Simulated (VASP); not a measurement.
NbSiN3:

```
Nb Si N
1.0
     5.73350    0.00000    0.00000
     0.00000    5.12500    0.00000
    -2.75592    0.00000    5.13419
Nb Si N
2 2 6
Direct
  0.01354 0.78420 0.68480
  0.98646 0.28420 0.31520
  0.65868 0.78380 0.01548
  0.34132 0.28380 0.98452
  0.77311 0.73054 0.79822
  0.89412 0.65580 0.31850
  0.36105 0.61561 0.92186
  0.22689 0.23054 0.20178
  0.63895 0.11561 0.07814
  0.10588 0.15580 0.68150
```

The cell was built by a generator and needn't be a form met in nature.

```yaml
Program: VASP 6.6.1
Task: relaxation of cell and atoms
Functional: PBE
Potentials_or_basis: VASP PAW PBE potentials, release 64 (Nb_sv, Si, N)
Cutoff: 520 eV
k_mesh: 6 × 6 × 6
Occupations: gaussian, width 0.03 eV
Spin: no spin polarisation
```

At the start: pressure 1.1 GPa; volume 15.09 Å³/atom.

Q: How do energy, volume and symmetry change on relaxing?

A: Over 33 steps the energy falls by 2.3 meV/atom and the volume is 15.37 Å³/atom (+1.9 %); space group P2_1 (No. 4, to 0.05 Å).

The path:
| step | energy change (eV) | largest force (eV/Å) | pressure (GPa) | volume (Å³) |
| --- | --- | --- | --- | --- |
| 1 | 0.0000 | 0.1262 | 1.07 | 150.86 |
| 2 | 0.0023 | 0.3764 | -1.43 | 153.07 |
| 3 | -0.0042 | 0.1427 | -0.06 | 151.84 |
| 4 | -0.0056 | 0.2258 | -0.22 | 152.28 |
| 5 | -0.0059 | 0.1421 | -0.18 | 152.14 |
| 6 | -0.0082 | 0.1365 | -0.12 | 152.21 |
| 7 | -0.0113 | 0.1223 | -0.01 | 152.37 |
| 8 | -0.0140 | 0.0884 | 0.06 | 152.43 |
| 9 | -0.0159 | 0.1465 | 0.17 | 152.53 |
| 10 | -0.0175 | 0.0980 | 0.14 | 152.66 |
| 11 | -0.0186 | 0.1082 | 0.06 | 152.91 |
| 12 | -0.0195 | 0.0836 | 0.02 | 153.02 |
| 13 | -0.0201 | 0.1168 | -0.12 | 153.33 |
| 14 | -0.0202 | 0.0880 | -0.09 | 153.23 |
| 15 | -0.0210 | 0.0606 | -0.02 | 153.28 |
| 16 | -0.0213 | 0.0996 | 0.04 | 153.33 |
| 17 | -0.0218 | 0.0555 | 0.00 | 153.39 |
| 18 | -0.0219 | 0.0733 | -0.05 | 153.44 |
| 19 | -0.0224 | 0.0574 | -0.01 | 153.46 |
| 20 | -0.0227 | 0.0518 | 0.03 | 153.47 |
| 21 | -0.0230 | 0.0206 | 0.03 | 153.51 |
| 22 | -0.0230 | 0.0296 | 0.02 | 153.53 |
| 23 | -0.0231 | 0.0235 | 0.01 | 153.57 |
| 24 | -0.0231 | 0.0297 | -0.02 | 153.62 |
| 25 | -0.0232 | 0.0151 | -0.02 | 153.65 |
| 26 | -0.0232 | 0.0168 | -0.02 | 153.66 |
| 27 | -0.0233 | 0.0184 | 0.03 | 153.64 |
| 28 | -0.0233 | 0.0141 | 0.03 | 153.64 |
| 29 | -0.0233 | 0.0105 | 0.01 | 153.67 |
| 30 | -0.0233 | 0.0137 | 0.01 | 153.67 |
| 31 | -0.0234 | 0.0137 | -0.01 | 153.70 |
| 32 | -0.0233 | 0.0134 | -0.01 | 153.70 |
| 33 | -0.0234 | 0.0068 | 0.00 | 153.70 |

Final structure:
```yaml
crystal:
  lattice:
    - [5.74459, 0.00000, 0.01453]
    - [0.00000, 5.15778, 0.00000]
    - [-2.74809, 0.00000, 5.18058]
  atoms:
    - { symbol: Nb, position: [0.01632, 0.78394, 0.68562] }
    - { symbol: Nb, position: [0.98368, 0.28394, 0.31438] }
    - { symbol: Si, position: [0.66048, 0.78361, 0.02114] }
    - { symbol: Si, position: [0.33952, 0.28361, 0.97886] }
    - { symbol: N, position: [0.78577, 0.73857, 0.81227] }
    - { symbol: N, position: [0.88487, 0.65024, 0.32198] }
    - { symbol: N, position: [0.36255, 0.61359, 0.91564] }
    - { symbol: N, position: [0.21423, 0.23857, 0.18773] }
    - { symbol: N, position: [0.63745, 0.11359, 0.08436] }
    - { symbol: N, position: [0.11513, 0.15024, 0.67802] }
```

The PBE cell relaxation behind this (10 atoms in its input) needed 38 min (wall time) on 4 MPI ranks of Intel Xeon Platinum 8488C (Sapphire Rapids). The command was `mpirun -np 4 vasp_std > vasp.out`. The host was shared with other jobs, which can slow a run.
